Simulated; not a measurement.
NaAgBr2, ordered on the rocksalt lattice (R-3m) with 4 atoms a cell, relaxed with r2SCAN: 6 runs in a PAW code, each a calculation of independent-particle optics. Space group R-3m (No. 166), trigonal; conventional cell a = 4.177 Å, c = 20.069 Å, 25.27 Å³ an atom. Na has 6 Br at 2.96 Å; Ag has 6 Br at 2.91 Å; Br has 3 Ag at 2.91 Å and 3 Na at 2.96 Å. No spin polarisation. The prototype was imposed, so other structures may be more stable.

```xyz
4
Lattice="2.0884 1.2057 6.6897 -2.0884 1.2057 6.6897 0.0000 -2.4114 6.6897" Properties=species:S:1:pos:R:3 pbc="T T T"
Na    2.0884    1.2057    6.6897
Ag    0.0000    0.0000   10.0345
Br    0.0000    0.0000    4.9676
Br    0.0000    0.0000   15.1015
```

On meshes this coarse, single peaks can be features of the mesh. No local fields, no excitons; the zone sum runs over the cells of the mesh, and ε∞ includes the bands left out of the spectrum. Up to four peaks are listed, those above 15 % of the tallest and inside the complete range; the four can differ from row to row. Rows marked drawn have settings drawn at random (some not listed).

| functional | k mesh | broadening (eV) | scissors (eV) | range (eV) | settings | direct gap on the mesh before scissors (eV) | ε∞ xx | ε∞ yy | ε∞ zz | complete up to (eV) | tallest peaks of mean ε₂ (eV) |
| --- | --- | --- | --- | --- | --- | --- | --- | --- | --- | --- | --- |
| PBE | 6×6×6 | 0.1 | 0.00 | 0–14 | chosen | 2.27 | 4.36 | 4.36 | 4.29 | 14.0 | 5.45 5.70 7.20 8.75 |
| r2SCAN | 6×6×6 | 0.1 | 0.00 | 0–14 | chosen | 2.92 | 3.88 | 3.88 | 3.81 | 14.0 | 6.40 7.80 9.35 10.35 |
| PBE | 6×6×6 | 0.1 | 1.39 (to HSE06) | 0–14 | chosen | 2.27 | 3.82 | 3.82 | 3.76 | 14.0 | 6.85 7.10 8.55 10.10 |
| r2SCAN | 4×4×4 | 0.05 | 0.00 | 2–6 | drawn | 2.92 | 3.88 | 3.88 | 3.81 | 6.0 | 4.75 |
| r2SCAN | 6×6×6 | 0.15 | 1.00 | 2–15 | drawn | 2.92 | 3.57 | 3.57 | 3.51 | 15.0 | 7.40 8.80 10.40 |
| PBEsol | 6×6×6 | 0.03 | 1.00 | 0.5–10 | drawn | 2.11 | 4.07 | 4.07 | 4.00 | 10.0 | 6.30 6.65 8.05 9.65 |

The fundamental gap is indirect (2.16 eV with PBE on 6×6×6); the table holds the direct one. The two differ by only 0.11 eV.

Spin-orbit coupling is left out.

Time and hardware: 6 timed runs behind this (inputs of 4 atoms) took 26 to 45 s of wall time each (median 31 s), on 4 threads of Arm Neoverse V2. Launch command: `dft run input.yaml --threads 4 --pin off --max-ram 3686MiB --backend cpu --events-out ev --progress --plain --runs-dir out`. The hosts were shared, and the program was a development build.
